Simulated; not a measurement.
The calculation used an electronic-structure code, DFT PBE, scalar-relativistic, plane waves, PAW. Settings: cutoff 420 eV, Γ-centred meshes spaced at most about 0.3 Å⁻¹ (2π included), Gaussian smearing. No spin polarisation.

Temperature and zero-point effects are left out.

Two relaxed structures of Be3CdS4:

A.

```cif
data_structure
_symmetry_space_group_name_H-M 'P3m1'
_symmetry_Int_Tables_number 156
_cell_length_a 3.5866
_cell_length_b 3.5866
_cell_length_c 12.1832
_cell_angle_alpha 90.000
_cell_angle_beta 90.000
_cell_angle_gamma 120.000
_cell_volume 135.73
loop_
_atom_site_label
_atom_site_type_symbol
_atom_site_symmetry_multiplicity
_atom_site_Wyckoff_symbol
_atom_site_fract_x
_atom_site_fract_y
_atom_site_fract_z
_atom_site_occupancy
Be1 Be 1 a 0.00000 0.00000 0.74803 1
Be2 Be 1 b 0.33333 0.66667 0.97762 1
Be3 Be 1 b 0.33333 0.66667 0.51996 1
Cd1 Cd 1 a 0.00000 0.00000 0.23937 1
S1 S 1 a 0.00000 0.00000 0.03341 1
S2 S 1 a 0.00000 0.00000 0.57550 1
S3 S 1 b 0.33333 0.66667 0.34923 1
S4 S 1 b 0.33333 0.66667 0.80488 1
```

B.

```cif
data_structure
_symmetry_space_group_name_H-M 'I-42m'
_symmetry_Int_Tables_number 121
_cell_length_a 5.1669
_cell_length_b 5.1669
_cell_length_c 10.1291
_cell_angle_alpha 90.000
_cell_angle_beta 90.000
_cell_angle_gamma 90.000
_cell_volume 270.41
loop_
_atom_site_label
_atom_site_type_symbol
_atom_site_symmetry_multiplicity
_atom_site_Wyckoff_symbol
_atom_site_fract_x
_atom_site_fract_y
_atom_site_fract_z
_atom_site_occupancy
Be1 Be 4 d 0.50000 0.00000 0.25000 1
Be2 Be 2 b 0.50000 0.50000 0.00000 1
Cd1 Cd 2 a 0.00000 0.00000 0.00000 1
S1 S 8 i 0.21889 0.21889 0.36208 1
```

Question: Which is lower in energy, and by how much?

Answer: B is lower, by 49 meV/atom. A has Be and Cd ordered on wurtzite sites, space group P3m1 (No. 156), 17.0 Å³/atom and a gap of 1.92 eV on its mesh; B has Be and Cd ordered on zinc blende sites, space group I-42m (No. 121), 16.9 Å³/atom and a gap of 3.20 eV. Counting S atoms around Be and Cd (those within 1.25 times the shortest such distance or 1.15 times the sum of covalent radii, 1.27 where that leaves under three), A and B both have Be 4, Cd 4. Both come from invented guesses. The lowest form computed isn't among them: it has Be and Cd ordered on wurtzite sites, space group Pmn2_1 (No. 31), 16.9 Å³/atom and lies 18 meV/atom below the best shown.

Kohn–Sham gaps at this level usually fall short of measured ones. Cells relaxed within their symmetry can be saddle points. Some types were kept out of the candidates beforehand, so the set may lack a known form.
